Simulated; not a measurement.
input.yaml

```yaml
crystal:
  lattice:
    - [2.6248563503, 0.0, 0.0]
    - [0.0, 2.6248563503, 0.0]
    - [0.0, 0.0, 2.6248563503]
  atoms:
    - { symbol: Ga, position: [0.0, 0.0, 0.0] }
hamiltonian:
  xc: lda
  pseudopotentials:
    kind: paw
    paw:
      Ga: "pseudopotentials/Ga.paw"
basis:
  ecutwfc: 420
  fft_grid_basis: typed
kpoints:
  mp_grid: { grid: [20, 20, 20], shift: [0, 0, 0] }
magnetization:
  spin_polarized: false
scf:
  occupations: { method: fermi_dirac, width: 0.1 }
```

and its output:

```
Warning: the record states the generating functional pbe (its physics header spells it `PBE`), which answers neither for hamiltonian.xc's functional nor for the lda family's — results may be inconsistent (PPs are generated against a specific XC)
Engine: dft, aarch64-unknown-linux-gnu
Pseudopotentials: kind: paw
Pseudopotential: Ga, paw, valence charge 13, recommended cutoff 420 eV (normal) 
Functional definition: SPW92
  exchange = slater_x
  correlation = pw_c
Crystal: 1 atoms, lattice volume = 18.085 Å³
Basis set: ecut = 420 eV, 365 PW (Γ)
Bands: 11, of which v1, the nominal top of the filled ones, is band 7 counted from 1 (6 counted from 0)
Symmetry: 48 space group operations
Space group: Pm-3m (ITA 221), of the structure as read, at distance tolerance 2.6e-5 Å
k-points: 286 of 8000
Non-local potential: Ga, projectors of the file, l = 0: 2, l = 1: 2, l = 2: 3, l = 3: 1
PAW form: soft (Blöchl's): semilocal exchange-correlation on the pseudo side does not see the compensation charge
PAW frozen core: Ga, regenerated for the run's functional, and the local potential with it (the file was generated under x = pbe(κ = 0.804, μ = 0.2195149727645171), c = pbe(β = 0.06672455060314922))
PAW one-centre angular grid: Ga, 590 points (default); XC on 64 Gauss nodes
Initial density: superposition of atomic densities (neutral atoms: chi_scale 0, normalization atom), corrected by the library's trained network
Initial wavefunctions: pseudopotential atomic-orbital guess
Functional: x = slater, c = lda
SCF iter   1: F=—  HF=-3706.901229 eV  |F-HF|=—  |Δ(HF+E_count)|=         —  Δρ=5.80e-3  dr2=2.42e-3  ethr=1.77e-3  ⟨swp⟩=5.0  Hψ=18864  notcnv=0
SCF iter   2: F=—  HF=-3706.900432 eV  |F-HF|=—  |Δ(HF+E_count)|=   7.97e-4  Δρ=3.23e-3  dr2=9.56e-4  ethr=1.86e-5  ⟨swp⟩=2.0  Hψ=6784  notcnv=0
SCF iter   3: F=—  HF=-3706.900190 eV  |F-HF|=—  |Δ(HF+E_count)|=   2.42e-4  Δρ=7.52e-4  dr2=4.27e-5  ethr=7.36e-6  ⟨swp⟩=2.2  Hψ=3904  notcnv=0
SCF iter   4: F=—  HF=-3706.900146 eV  |F-HF|=—  |Δ(HF+E_count)|=   4.44e-5  Δρ=3.04e-4  dr2=7.48e-6  ethr=3.29e-7  ⟨swp⟩=2.0  Hψ=4953  notcnv=0
SCF iter   5: F=—  HF=-3706.900141 eV  |F-HF|=—  |Δ(HF+E_count)|=   4.58e-6  Δρ=5.24e-5  dr2=1.86e-7  ethr=5.76e-8  ⟨swp⟩=2.1  Hψ=4775  notcnv=0
SCF iter   6: F=-3706.900141 eV  HF=-3706.900141 eV  |F-HF|=7.00e-11  |Δ(HF+E_count)|=   7.72e-9  Δρ=3.55e-6  dr2=1.11e-9  ethr=7.69e-10  ⟨swp⟩=2.9  Hψ=7008  notcnv=0
SCF 1 converged in 6 iterations: F = -3706.900141 eV  dr2 = 1.11e-9
SCF converged after 6 iterations
Free energy (F): -3706.900141 eV
Harris-Foulkes:  -3706.900141 eV  (|F-HF|=7.00e-11)
Internal energy: -3706.886904 eV  (E = F + TS)
E sigma→0 (E₀):  -3706.893523 eV
Entropy (-TS):   -0.013237 eV (-13.237 meV/atom)
Fermi energy:    9.649509 eV
--- Per-component energies (eV) ---
  E_band       = -36.928758
  E_kinetic    = 116.221459
  E_local      = -1799.279467  (includes V_loc(G=0)·N_el)
  E_nonlocal   = 423.776886
  E_hartree    = 844.766231
  E_xc         = -69.714905
  E_vxc        = -59.589500  (∫ρ·V_xc dr)
  E_paw        = -1909.136899  (= ΣΔE_a)
  E_vpaw       = -407.591543  (= ΣTr[D̂ρ^β])
  E_aug_tail   = -0.000114  (compensation charges beyond the density's cutoff)
  E_ewald      = -1315.248576
  E_core_change = 1.728480  (= ΣΔE_core)
  E_smearing   = -0.013237  (= −TS)
  E_closure    = -0.000000  (closes the sum)
  Σ components = -3706.900141   (vs F -3706.900141, Δ=0.00e0)
```

Timing: the run behind this needed 1.3 s of wall time on 2 threads (processor not recorded). The program was a development build.
